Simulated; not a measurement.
The calculation used DFT PBE, scalar-relativistic, plane waves, PAW, and for the lanthanide a 4f-in-core norm-conserving potential. All cells share a 690 eV cutoff and Γ-centred k meshes spaced at most about 0.3 Å⁻¹ (about 0.25 or finer for metals, 2π included). No spin polarisation in the final relaxations.

These are static total energies at zero pressure.

Compare these two cells of NaSmBr3, each relaxed at this level.

A. Space group P4mm (No. 99), tetragonal, a = 4.971 Å, c = 7.236 Å. Na has 5 Br at 2.78–2.94 Å; Sm is surrounded by 4 Br at 2.92 Å; Br on a site of symmetry 4mm has 1 Na at 2.78 Å, 4 Sm at 3.76 Å and 4 Br at 3.80 Å; Br on a site of symmetry 2mm is surrounded by 2 Sm at 2.92 Å, 2 Na at 2.94 Å, 4 Br at 3.52 Å and 2 Br at 3.80 Å.

B. Space group Pm-3m (No. 221), cubic, a = 5.263 Å. Around Na lie 6 Br at 2.63 Å; Sm has 12 Br at 3.72 Å; around Br lie 2 Na at 2.63 Å, 4 Sm at 3.72 Å and 8 Br at 3.72 Å.

**Question.** Which would you expect to be lower, and how large is the difference?

**Answer.** A is lower, by 0.31 eV/atom. A has space group P4mm (No. 99), 35.8 Å³/atom and no gap on its mesh; B has the cubic perovskite type, space group Pm-3m (No. 221), 29.2 Å³/atom and no gap. Counting Br atoms around Na and Sm (those within 1.25 times the shortest such distance or 1.15 times the sum of covalent radii, 1.27 where that leaves under three), A has Na 5, Sm 4 and B has Na 6, Sm 12. The lower one is the more open, so pressure narrows the difference. Both come from invented guesses. A third cell relaxed alike, in Pm-3m, lies 112 meV/atom below the lower of the two.

In P4mm, Pm-3m an odd number of valence electrons (the lanthanide is held trivalent, its 4f shell in the core) allows no gap without spin; another valence of the lanthanide, a larger cell or a magnetic state could open one. A magnetic state wasn't ruled out in cells without spin, among them P4mm, Pm-3m. Cells relaxed within their symmetry can be saddle points.

The lanthanide is trivalent by construction, without f bands, f moments or other valences.

Cost: 3 of the runs behind this (PBE cell relaxation; inputs of 5 atoms) needed 2.7 to 12 min of wall time each, on one thread of Intel Xeon at 2.5 GHz (Skylake/Cascade Lake). Launch command: `dft run input.yaml --threads 1 --pin off --max-ram 2560MiB --backend cpu --events-out ev --progress --plain --runs-dir out`. The hosts were shared, so the times are rough. The program was a development build.
